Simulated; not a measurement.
The calculation used DFT PBE, scalar-relativistic, plane waves, PAW. All cells share a 420 eV cutoff and Γ-centred k meshes spaced about 0.3 Å⁻¹ or finer (0.25 for metals, 2π included). No spin polarisation.

These are static total energies at zero pressure.

Compare these two cells of Si5P2, each relaxed at this level.

A. Space group P-3m1 (No. 164), trigonal, a = 3.686 Å, c = 26.481 Å. Si on its first site has 3 P at 2.33 Å and 1 Si at 2.35 Å; Si on its second site has 4 Si at 2.30–2.35 Å; Si on its third site is surrounded by 3 P at 2.33 Å and 1 Si at 2.35 Å; Si on its fourth site is surrounded by 4 Si at 2.30–2.36 Å; around P on its first site lie 3 Si at 2.33 Å; 2 more sites not described.

B. Space group R-3m (No. 166), trigonal, a = 3.778 Å, c = 32.521 Å. Si on a site of symmetry 3m has 1 P at 2.26 Å and 3 Si at 2.33 Å; Si on a second site of symmetry 3m has 4 Si at 2.33–2.37 Å; Si on a site of symmetry -3m has 6 P at 2.47 Å; P has 1 Si at 2.26 Å and 3 Si at 2.47 Å.

Problem. Which would you expect to be lower, and how large is the difference?

Solution. A is lower, by 44 meV/atom. A has space group P-3m1 (No. 164), 22.3 Å³/atom and a gap of 0.65 eV on its mesh; B has space group R-3m (No. 166), 19.1 Å³/atom and no gap. Counting Si atoms around P (those within 1.25 times the shortest such distance or 1.15 times the sum of covalent radii; a plus sign parts nearer from farther groups), A has P 3 and B has P 1+3. A and B both hold Si–Si nets. Both come from trial cells of a structure search.

No dispersion correction is applied, so the spacing and binding between layers, chains or molecules are poorly described (P-3m1), and this can change margins and order among such cells. Kohn–Sham gaps at this level usually fall short of measured ones. With atoms moved at random, A came back. B had no clear such test and can be a saddle point.

The 44 meV/atom preference for A fits a simple bonding picture. Three-connected P keeps a lone pair, and the Si sites described all form four bonds of ordinary length, so the octet rule is met with two-centre bonds and a gap of 0.65 eV opens. In B, one Si sits among six P at 2.47 Å, clearly longer than a normal Si–P single bond. With only its s and p valence orbitals available, this Si must bind through delocalised, electron-rich multicentre bonds, which probably costs more than the extra contacts return.

B is not short of electrons, however: counting the six-coordinate Si as a formal tetravalent cation also balances the charges. Its missing gap therefore suggests band overlap rather than a wrong electron count. The denser packing of B, 19.1 against 22.3 Å³/atom, should favour it under compression, as is usual for six-coordinate Si. The comparison ranks only these two cells and does not show that A would resist separation into silicon and a phosphorus-richer phosphide.

Wall-clock times, where recorded: PBE cell relaxation (2 runs, 7 to 14 atoms), 82 s to 4.3 min each on one thread; PBE phonon run, 27 min on 3 threads. They ran on Intel Xeon at 2.5 GHz (Skylake/Cascade Lake). Launch command of the longest: `dft run input.yaml --threads 3 --pin off --max-ram 7680MiB --backend cpu --events-out ev --progress --plain --runs-dir out`. Each time covers all that its run computed. The hosts were shared with other jobs. The program was a development build.
